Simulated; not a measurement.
## Si(111) with OH, oxygen in 2 back bonds: bands and core levels

Wanted: the XPS lines and the band structure of Si(111) with OH, oxygen in 2 back bonds.

Method: DFT, PBE, plane-wave PAW, default files, scalar-relativistic.

## Step 1: The structure

The cell holds 38 atoms: 8 H, 6 O and 24 Si. Its edges and angles: a = 7.679 Å, b = 7.679 Å, c = 25.234 Å, α = 90.0°, β = 90.0°, γ = 60.0°. It derives from Si. How the cell was made: terminated face; group: OH; share of top atoms: 1; rest: H; oxygen in back bonds: 2; lower face: H. Regions: ad, 10 atoms (6 O and 4 H); L1, 4 atoms (4 Si); L2, 4 atoms (4 Si); L3, 4 atoms (4 Si); mid, 4 atoms (4 Si); rest, 12 atoms (8 Si and 4 H). Vacuum lies along c.

## Step 2: Relaxing the atoms

Levels and vacuum steps follow bond lengths, so the atoms are relaxed first. 12 atoms are held to stand for the bulk. A dipole correction cancels the field between unlike faces.

input.yaml reads:

```yaml
crystal:
  lattice:
    - [7.6791796437, 0.0, 0.0]
    - [3.8395898218, 6.6503646517, 0.0]
    - [0.0, 0.0, 25.2337769138]
  atoms:
    - { symbol: H, position: [0.114595574, 0.0, 0.722594044] }
    - { symbol: H, position: [0.614595574, 0.0, 0.722594044] }
    - { symbol: H, position: [0.114595574, 0.5, 0.722594044] }
    - { symbol: H, position: [0.614595574, 0.5, 0.722594044] }
    - { symbol: O, position: [0.0, 0.0, 0.706742275] }
    - { symbol: O, position: [0.5, 0.0, 0.706742275] }
    - { symbol: O, position: [0.0, 0.5, 0.706742275] }
    - { symbol: O, position: [0.5, 0.5, 0.706742275] }
    - { symbol: Si, position: [0.0, 0.0, 0.638579669] }
    - { symbol: Si, position: [0.5, 0.0, 0.638579669] }
    - { symbol: Si, position: [0.0, 0.5, 0.638579669] }
    - { symbol: Si, position: [0.5, 0.5, 0.638579669] }
    - { symbol: O, position: [0.897870705, 0.20425859, 0.632957186] }
    - { symbol: O, position: [0.897870705, 0.897870705, 0.632957186] }
    - { symbol: Si, position: [0.833333333, 0.333333333, 0.583742338] }
    - { symbol: Si, position: [0.333333333, 0.333333333, 0.583742338] }
    - { symbol: Si, position: [0.833333333, 0.833333333, 0.583742338] }
    - { symbol: Si, position: [0.333333333, 0.833333333, 0.583742338] }
    - { symbol: Si, position: [0.833333333, 0.333333333, 0.490563303] }
    - { symbol: Si, position: [0.333333333, 0.333333333, 0.490563303] }
    - { symbol: Si, position: [0.833333333, 0.833333333, 0.490563303] }
    - { symbol: Si, position: [0.333333333, 0.833333333, 0.490563303] }
    - { symbol: Si, position: [0.166666667, 0.166666667, 0.459503625] }
    - { symbol: Si, position: [0.666666667, 0.166666667, 0.459503625] }
    - { symbol: Si, position: [0.166666667, 0.666666667, 0.459503625] }
    - { symbol: Si, position: [0.666666667, 0.666666667, 0.459503625] }
    - { symbol: Si, position: [0.166666667, 0.166666667, 0.36632459] }
    - { symbol: Si, position: [0.666666667, 0.166666667, 0.36632459] }
    - { symbol: Si, position: [0.166666667, 0.666666667, 0.36632459] }
    - { symbol: Si, position: [0.666666667, 0.666666667, 0.36632459] }
    - { symbol: Si, position: [0.0, 0.0, 0.335264912] }
    - { symbol: Si, position: [0.5, 0.0, 0.335264912] }
    - { symbol: Si, position: [0.0, 0.5, 0.335264912] }
    - { symbol: Si, position: [0.5, 0.5, 0.335264912] }
    - { symbol: H, position: [0.0, 0.0, 0.277405956] }
    - { symbol: H, position: [0.5, 0.0, 0.277405956] }
    - { symbol: H, position: [0.0, 0.5, 0.277405956] }
    - { symbol: H, position: [0.5, 0.5, 0.277405956] }
kpoints:
  mp_grid: { grid: [3, 3, 1] }
scf:
  occupations: { method: fermi_dirac, width: 0.02 }
  n_extra_bands: 26
hamiltonian:
  xc: pbe
  pseudopotentials: { kind: paw }
output:
  forces: true
  write_potential: true
  volumetric_format: []
efield:
  axis: 3
  dipole_correction: true
relax:
  f_tol: 0.03
  max_steps: 70
  constraints: [{ sites: [26, 27, 28, 29, 30, 31, 32, 33, 34, 35, 36, 37] }]
```

Launch:

```sh
$ dft run input.yaml --threads 8 --pin off --max-ram 24576MiB --backend cpu --events-out ev --progress --plain --runs-dir out
```

Numbers of over 12 decimals in the logs are rounded to 6 here.

Output:

```text
scf.n_extra_bands = 26 over 70 filled bands (N_el = 140.0): the run solves 96 bands
Engine: dft, aarch64-unknown-linux-gnu
Pseudopotentials: kind: paw
Pseudopotential: H, paw, valence charge 1, recommended cutoff 420 eV (normal), H.paw
Pseudopotential: O, paw, valence charge 6, recommended cutoff 420 eV (normal), O.paw
Pseudopotential: Si, paw, valence charge 4, recommended cutoff 420 eV (normal), Si.paw
Functional definition: PBE
  parameter kappa = 0.804
  parameter beta = 0.066725
  exchange = pbe_x(kappa = kappa, mu = beta*pi^2/3)
  correlation = pbe_c(beta = beta)
Crystal: 38 atoms, lattice volume = 1288.672 Å³
Basis set: ecut = 420 eV, 25063 PW (Γ), exchange–correlation on 108×108×360 points (8 copies of the dense FFT grid, shifted against one another)
Bands: 96, of which v1, the nominal top of the filled ones, is band 70 counted from 1 (69 counted from 0)
Symmetry: 1 space group operations
Space group: P1 (ITA 1), of the structure as read, at distance tolerance 1.1e-4 Å
k-points: 5 of 9 (time reversal used)
Non-local potential: H, projectors of the file, l = 0: 2, l = 1: 1
Non-local potential: O, projectors of the file, l = 0: 2, l = 1: 2, l = 2: 1
Non-local potential: Si, projectors of the file, l = 0: 2, l = 1: 2, l = 2: 2
PAW form: soft (Blöchl's): semilocal exchange-correlation on the pseudo side does not see the compensation charge
PAW one-centre angular grid: H, 110 points (default); XC on 64 Gauss nodes
PAW one-centre angular grid: O, 110 points (default); XC on 64 Gauss nodes
PAW one-centre angular grid: Si, 110 points (default); XC on 64 Gauss nodes
Initial density: superposition of atomic densities (neutral atoms: chi_scale 0, normalization atom), corrected by the library's trained network
Initial wavefunctions: pseudopotential atomic-orbital guess
Functional: x = pbe(κ = 0.804, μ = 0.219515), c = pbe(β = 0.066725)
SCF iter   1: F=—  HF=-18781.405117 eV  |F-HF|=—  |Δ(HF+E_count)|=         —  Δρ=3.62e-3  dr2=6.15e-1  ethr=1.77e-3  p=-0.013 e·Å  D=-1.83e-3 V/Å  ΔV_dip=0.05 eV  dr2_dipole=7.57e-2  V_vac-E_F(+/−)=3.62/3.57 eV  ⟨swp⟩=8.2  Hψ=2679  notcnv=0  defer=37
efield: sawtooth ramp at fractional position 0.9500 (placed from the atoms, in the widest stretch of the axis that holds none; the zero of the levels goes with the place), width 0.1000; the density the first Hamiltonian is built on has a dipole p = -0.013 e·Å; the dipole correction subtracts the counter field D = -1.83e-3 V/Å, which shifts the + side's vacuum level by +0.05 eV against the − side's; the planar-averaged density in the ramp window peaks in size at 1.2e-5 e/Å³
preconditioner: auto → Resta (q_TF=auto, 1.885 Å⁻¹)  ε∞=3.1  [insulator: Δε(μ)=0.206 eV  Ē_g=8.040 eV  σ=0.020 eV  W_gap=0.99  n_scr=134 (ndim 8)  ℏωp=11.7 eV  f_vac=0.489  D(μ)=0.34/eV (n_scr^D=0)  ε∞_Penn≈3.1  vacuum switching on, ρ_ref=4.7e-3 e/Å³]
SCF iter   2: F=—  HF=-18781.424594 eV  |F-HF|=—  |Δ(HF+E_count)|=   1.95e-2  Δρ=3.33e-3  dr2=2.32e0  ethr=4.40e-4  p=-0.178 e·Å  D=-2.49e-2 V/Å  ΔV_dip=0.63 eV  dr2_dipole=9.23e-1  V_vac-E_F(+/−)=3.99/3.36 eV  ⟨swp⟩=3.0  Hψ=709  notcnv=0  defer=79  recentre
preconditioner: auto → LDOS  [metal: Δε(μ)=0.012 eV  Ē_g=7.937 eV  σ=0.020 eV  W_gap=0.14  n_scr=134 (ndim 8)  ℏωp=11.7 eV  f_vac=0.489  D(μ)=20.57/eV (n_scr^D=96)  β→1.0]
SCF iter   3: F=—  HF=-18781.357685 eV  |F-HF|=—  |Δ(HF+E_count)|=   6.69e-2  Δρ=2.39e-3  dr2=2.62e-1  ethr=4.40e-4  p=-0.034 e·Å  D=-4.72e-3 V/Å  ΔV_dip=0.12 eV  dr2_dipole=3.02e-2  V_vac-E_F(+/−)=3.69/3.57 eV  ⟨swp⟩=3.4  Hψ=568  notcnv=0  defer=79
SCF iter   4: F=—  HF=-18781.331518 eV  |F-HF|=—  |Δ(HF+E_count)|=   2.62e-2  Δρ=8.31e-4  dr2=1.57e-2  ethr=1.87e-4  p=-0.042 e·Å  D=-5.88e-3 V/Å  ΔV_dip=0.15 eV  dr2_dipole=1.29e-4  V_vac-E_F(+/−)=3.72/3.57 eV  ⟨swp⟩=3.0  Hψ=675  notcnv=0  defer=78
SCF iter   5: F=—  HF=-18781.329697 eV  |F-HF|=—  |Δ(HF+E_count)|=   1.82e-3  Δρ=2.62e-4  dr2=1.70e-3  ethr=1.12e-5  p=-0.050 e·Å  D=-6.98e-3 V/Å  ΔV_dip=0.18 eV  dr2_dipole=2.42e-4  V_vac-E_F(+/−)=3.78/3.60 eV  ⟨swp⟩=2.0  Hψ=767  notcnv=0  defer=78
SCF iter   6: F=—  HF=-18781.329814 eV  |F-HF|=—  |Δ(HF+E_count)|=   1.17e-4  Δρ=2.05e-4  dr2=4.97e-4  ethr=1.21e-6  p=-0.050 e·Å  D=-7.00e-3 V/Å  ΔV_dip=0.18 eV  dr2_dipole=2.47e-5  V_vac-E_F(+/−)=3.79/3.61 eV  ⟨swp⟩=2.6  Hψ=730  notcnv=0  defer=78
SCF iter   7: F=—  HF=-18781.329742 eV  |F-HF|=—  |Δ(HF+E_count)|=   7.27e-5  Δρ=4.46e-5  dr2=3.95e-5  ethr=3.55e-7  p=-0.049 e·Å  D=-6.88e-3 V/Å  ΔV_dip=0.17 eV  dr2_dipole=7.83e-6  V_vac-E_F(+/−)=3.79/3.61 eV  ⟨swp⟩=3.0  Hψ=699  notcnv=0  defer=78
SCF iter   8: F=-18781.329736 eV  HF=-18781.329745 eV  |F-HF|=9.30e-6  |Δ(HF+E_count)|=   3.76e-6  Δρ=1.61e-5  dr2=1.24e-5  ethr=1.61e-8  p=-0.048 e·Å  D=-6.77e-3 V/Å  ΔV_dip=0.17 eV  dr2_dipole=1.84e-6  V_vac-E_F(+/−)=3.79/3.62 eV  ⟨swp⟩=13.4  Hψ=4864  notcnv=0
SCF 1 converged in 8 iterations: F = -18781.329736 eV  dr2 = 1.24e-5
  greatest PAW one-centre occupation: 0.904 electrons in one spin orbital (limit 2), on the O atom at site 12 (counted from 0), in its partial waves of l = 0
relax step   1: F+E_penalty+E_count = -18781.32973611 eV  Δ(F+E_penalty+E_count) = +0.000e0 eV  max|allowed force component| = 1.670e1 eV/Å  Δτ_max = 0.0000 Å  (8 SCF iters, dr2 threshold 2.25e-5 eV, accepted)
Initial density: handed on by an earlier stage of this run
Initial wavefunctions: those handed on with the density
iter 1 solved again at ethr=9.98e-4 eV; its pass at ethr=3.10e-3 eV (dr2=1.40e0 eV) is discarded
SCF iter   1: F=—  HF=-18788.592178 eV  |F-HF|=—  |Δ(HF+E_count)|=         —  Δρ=1.23e-2  dr2=1.46e0  ethr=9.98e-4  p=-0.048 e·Å  D=-6.77e-3 V/Å  ΔV_dip=0.17 eV  dr2_dipole=7.30e-2  V_vac-E_F(+/−)=3.92/3.75 eV  ⟨swp⟩=1.6  Hψ=2228  notcnv=0  defer=42
efield: sawtooth ramp at fractional position 0.9500 (handed on by an earlier solve), width 0.1000; the density the first Hamiltonian is built on has a dipole p = -0.048 e·Å; the dipole correction subtracts the counter field D = -6.77e-3 V/Å, which shifts the + side's vacuum level by +0.17 eV against the − side's; the planar-averaged density in the ramp window peaks in size at 8.0e-7 e/Å³
preconditioner: auto → Resta (q_TF=auto, 1.885 Å⁻¹)  ε∞=3.1  [insulator: Δε(μ)=0.608 eV  Ē_g=8.041 eV  σ=0.020 eV  W_gap=1.00  n_scr=134 (ndim 8)  ℏωp=11.7 eV  f_vac=0.492  D(μ)=0.00/eV (n_scr^D=0)  ε∞_Penn≈3.1  vacuum switching on, ρ_ref=4.7e-3 e/Å³]
[...]
SCF 22 converged in 7 iterations: F = -18793.514272 eV  dr2 = 9.29e-8
relax step  22: F+E_penalty+E_count = -18793.51427217 eV  Δ(F+E_penalty+E_count) = -5.621e-4 eV  max|allowed force component| = 2.492e-2 eV/Å  Δτ_max = 0.0339 Å  (7 SCF iters, accepted)
NSCF: frozen V_eff on 5 k-points
the band table was solved once a step of the walk had ended and its energy, with any forces and stress, was formed, with the checks that follow a solve (3139 applications of the Hamiltonian). They found nothing against the state; the energy, forces and stress were not computed again (output.eigenvalues in the input reference)
WARN: The output density's exchange-correlation potential varies sharply where the density is thin. Do not read a vacuum level from v_tot or v_xc, or from such a field of the output density. On a cell that repeats whose density bears no net charge and no dipole along the vacuum's axis use v_es (v_loc + v_h of the components); under efield.dipole_correction with no amplitude use v_es + v_field, which holds any externa [...]
SCF converged after 7 iterations
Free energy (F): -18793.514272 eV
Harris-Foulkes:  -18793.514272 eV  (|F-HF|=6.98e-8)
Internal energy: -18793.514272 eV  (E = F + TS)
E sigma→0 (E₀):  -18793.514272 eV
Fermi energy:    0.293694 eV
Dipole field:    D = -0.010874 V/Å  (p = -0.077441 e·Å, saw-weighted, corrected)
Work function:   Φ+ = 4.4122 eV   Φ− = 4.1378 eV
Levels:          The Fermi level and band energies are counted from a zero that moves with the ramp; work functions are not
--- Per-component energies (eV) ---
  E_band       = -922.927014
  E_kinetic    = 2150.462037
  E_local      = -48210.188254  (includes V_loc(G=0)·N_el)
  E_nonlocal   = 924.164191
  E_hartree    = 23138.101014
  E_xc         = -1840.244614
  E_vxc        = -1780.606967  (∫ρ·V_xc dr)
  E_paw        = -13264.000942  (= ΣΔE_a)
  E_vpaw       = -283.965046  (= ΣTr[D̂ρ^β])
  E_aug_tail   = 0.005228  (compensation charges beyond the density's cutoff)
  E_efield     = 0.000421  (sawtooth field / dipole correction)
  E_vefield    = 0.983859  (∫n·V_field dr)
  E_ewald      = 18308.186646
  E_smearing   = -0.000000  (= −TS)
  E_closure    = -0.000000  (closes the sum)
  Σ components = -18793.514272   (vs F -18793.514272, Δ=0.00e0)
--- Forces (eV/Å), atoms counted from 1 ---
  atom   1  H     -0.00321923     0.00669145     0.00194500
  atom   2  H     -0.00480076    -0.00176837    -0.00201184
  atom   3  H     -0.00991204    -0.00923072    -0.00134623
  atom   4  H      0.00401435    -0.00173327    -0.00207855
  atom   5  O      0.00356337    -0.00416758     0.00694454
  atom   6  O      0.00687913    -0.00326956    -0.00413333
  atom   7  O      0.01140289     0.01116804    -0.00039620
  atom   8  O     -0.00383317     0.00232965     0.01030329
  atom   9  Si    -0.02491781    -0.00725784    -0.01868526
  atom  10  Si    -0.00564754     0.00888586    -0.00232300
  atom  11  Si    -0.00914758     0.00117218    -0.00602979
  atom  12  Si     0.00209146    -0.00666397    -0.00324358
  atom  13  O      0.02144103     0.00454885     0.00286730
  atom  14  O      0.01953063     0.01404911     0.00537935
  atom  15  Si    -0.00796756    -0.00886194    -0.00089836
  atom  16  Si     0.00508684     0.00300121    -0.00061896
  atom  17  Si     0.00165307    -0.00756206     0.00259538
  atom  18  Si    -0.00222817    -0.00352356     0.00961124
  atom  19  Si     0.00386454    -0.00186052     0.00271162
  atom  20  Si    -0.00558473    -0.00033919    -0.00049567
  atom  21  Si    -0.00618724     0.00328568    -0.00186503
  atom  22  Si    -0.00083010     0.00264763    -0.00026560
  atom  23  Si    -0.00011893     0.00121832    -0.00360004
  atom  24  Si     0.00117418     0.00087541     0.00330184
  atom  25  Si     0.00198838    -0.00240417     0.00314810
  atom  26  Si    -0.00017326    -0.00100182    -0.00080246
  atom  27  Si     0.01167533    -0.01905341    -0.18864020
  atom  28  Si    -0.06111650    -0.17928373    -0.06730624
  atom  29  Si    -0.02938838     0.04367770    -0.03979652
  atom  30  Si     0.08005647     0.15390639    -0.01541988
  atom  31  Si    -0.00001306     0.01407874     0.82740086
  atom  32  Si     0.02202873    -0.00183253     0.76627075
  atom  33  Si     0.00459374    -0.02085869     0.85695046
  atom  34  Si    -0.02356132     0.00424385     0.95774899
  atom  35  H      0.00232236    -0.00508188    -0.77693968
  atom  36  H     -0.01733681     0.00646454    -0.78454629
  atom  37  H     -0.00405553     0.00951226    -0.77270319
  atom  38  H      0.01662471    -0.00591523    -0.76322219
  max |Σ_I F_I| component: 1.89e-4 eV/Å
--- Band table (eV; the first three rows and the last of 5) ---
  k-point 0: bands = [... 66 lower, -0.8408, -0.7017, -0.3437, -0.3200, 0.9036, 0.9550, 1.0232, 1.3605, ... 22 higher]
  k-point 1: bands = [... 66 lower, -1.3570, -1.1193, -0.9385, -0.6180, 1.0846, 1.5045, 1.6914, 1.8037, ... 22 higher]
  k-point 2: bands = [... 66 lower, -1.3736, -1.0972, -1.0083, -0.7060, 1.0671, 1.4530, 1.6368, 1.7680, ... 22 higher]
  k-point 4: bands = [... 66 lower, -1.5272, -1.3376, -1.1413, -0.9647, 1.7273, 1.9220, 2.0914, 2.2282, ... 22 higher]
--- Relaxed structure (22 steps of the walk, 20 accepted, 0 SCFs on fresh bases) ---
  F+E_penalty+E_count = -18793.51427217 eV   max|allowed force component| = 2.492e-2 eV/Å
  atoms:
    - { symbol: H, position: [0.189947, 0.052661, 0.701415] }
    - { symbol: H, position: [0.496623, 0.113482, 0.701100] }
    - { symbol: H, position: [0.017316, 0.547118, 0.696695] }
    - { symbol: H, position: [0.588762, 0.507270, 0.698918] }
    - { symbol: O, position: [0.082367, 0.020962, 0.696488] }
    - { symbol: O, position: [0.471100, 0.014769, 0.684026] }
    - { symbol: O, position: [-0.00809578, 0.444013, 0.682354] }
    - { symbol: O, position: [0.488774, 0.485618, 0.681140] }
    - { symbol: Si, position: [0.056132, -0.042238, 0.636647] }
    - { symbol: Si, position: [0.507511, 0.000317444, 0.617419] }
    - { symbol: Si, position: [0.00149074, 0.445033, 0.615621] }
    - { symbol: Si, position: [0.477379, 0.514414, 0.614830] }
    - { symbol: O, position: [0.849467, 0.115546, 0.604419] }
    - { symbol: O, position: [0.998294, 0.778940, 0.639974] }
    - { symbol: Si, position: [0.798494, 0.337897, 0.580053] }
    - { symbol: Si, position: [0.330325, 0.328879, 0.583537] }
    - { symbol: Si, position: [0.838921, 0.781918, 0.591727] }
    - { symbol: Si, position: [0.338150, 0.843203, 0.584425] }
    - { symbol: Si, position: [0.827442, 0.337662, 0.488065] }
    - { symbol: Si, position: [0.334695, 0.331004, 0.490431] }
    - { symbol: Si, position: [0.840032, 0.830020, 0.496355] }
    - { symbol: Si, position: [0.330405, 0.836495, 0.491057] }
    - { symbol: Si, position: [0.163820, 0.168827, 0.459340] }
    - { symbol: Si, position: [0.668994, 0.160363, 0.459919] }
    - { symbol: Si, position: [0.167127, 0.665507, 0.460088] }
    - { symbol: Si, position: [0.665940, 0.673588, 0.460223] }
    - { symbol: Si, position: [0.166666667, 0.166666667, 0.36632459] }
    - { symbol: Si, position: [0.666667, 0.166666667, 0.36632459] }
    - { symbol: Si, position: [0.166667, 0.666666667, 0.36632459] }
    - { symbol: Si, position: [0.666667, 0.666666667, 0.36632459] }
    - { symbol: Si, position: [0.0, 0.0, 0.335265] }
    - { symbol: Si, position: [0.500000, 0.0, 0.335265] }
    - { symbol: Si, position: [-2.7755575615628914e-17, 0.5, 0.335265] }
    - { symbol: Si, position: [0.500000, 0.5, 0.335265] }
    - { symbol: H, position: [0.0, 0.0, 0.277406] }
    - { symbol: H, position: [0.500000, 0.0, 0.277406] }
    - { symbol: H, position: [-2.7755575615628914e-17, 0.5, 0.277406] }
    - { symbol: H, position: [0.500000, 0.5, 0.277406] }
```

Elapsed: 6.9 min, on 8 threads of Arm Neoverse N1, shared host; peak memory 3 GiB.

Step by step:

| step | energy less that of the first step (eV) | largest force component (eV/Å) |
| --- | --- | --- |
| 1 | 0.0000 | 16.6952 |
| 2 | -6.9104 | 8.2733 |
| 3 | -10.0717 | 2.8893 |
| 4 | -11.0655 | 1.6930 |
| 5 | -11.4658 | 0.5071 |
| 6 | -11.6111 | 0.5633 |
| 7 | -11.6771 | 0.4445 |
| 8 | -11.7171 | 0.3922 |
| 9 | -11.7310 | 0.7232 |
| 10 | -11.7714 | 0.3217 |
| 11 | -11.8266 | 0.3227 |
| 12 | -11.8982 | 0.6786 |
| 13 | -11.9816 | 0.8260 |
| 14 | -12.0774 | 0.6315 |
| 15 | -12.1296 | 0.4253 |
| 16 | -12.1234 | 0.6414 |
| 17 | -12.1558 | 0.2022 |
| 18 | -12.1714 | 0.0999 |
| 19 | -12.1818 | 0.1105 |
| 20 | -12.1814 | 0.1600 |
| 21 | -12.1840 | 0.0230 |
| 22 | -12.1845 | 0.0249 |

Relaxation steps 16, 20 were tried and not accepted.

The atoms that moved most (Å):

| atom | dx | dy | dz | length |
| --- | --- | --- | --- | --- |
| O13 | -0.712 | -0.590 | -0.720 | 1.172 |
| H2 | -0.470 | 0.755 | -0.542 | 1.042 |
| H1 | 0.781 | 0.350 | -0.534 | 1.009 |
| H3 | -0.566 | 0.313 | -0.654 | 0.920 |
| O14 | 0.315 | -0.791 | 0.177 | 0.869 |
| O5 | 0.713 | 0.139 | -0.259 | 0.771 |
| O7 | -0.277 | -0.372 | -0.615 | 0.771 |
| Si11 | -0.200 | -0.366 | -0.579 | 0.714 |

This step gave:

- free energy: -18793.5143 eV
- Fermi energy: 0.2937 eV
- symmetry operations: 1
- gap on the k-mesh: 1.224 eV
- ionisation potential, upper face: 5.026 eV
- upper vacuum level less the lowest empty level (Kohn–Sham affinity): 3.803 eV
- ionisation potential, lower face: 4.751 eV

The relaxation ends 321 meV an atom lower, with a largest force component of 0.025 eV/Å on the free atoms.

(Part 1 of 3 ends here.)

[Logs are printed without paths, hosts, clocks, repeated set-up lines and the standing remarks that a program may print on its own settings, such as how far it seeks lower states.]

[Hosts, paths, dates, database ids (printed as entryN), source tags and the programs' standing remarks are cut or masked in the printed files.]

[Maps of the electrostatic potential energy from the program leave out the sawtooth potential of an applied field or a dipole correction, so their vacuum need not be flat; work functions include it.]
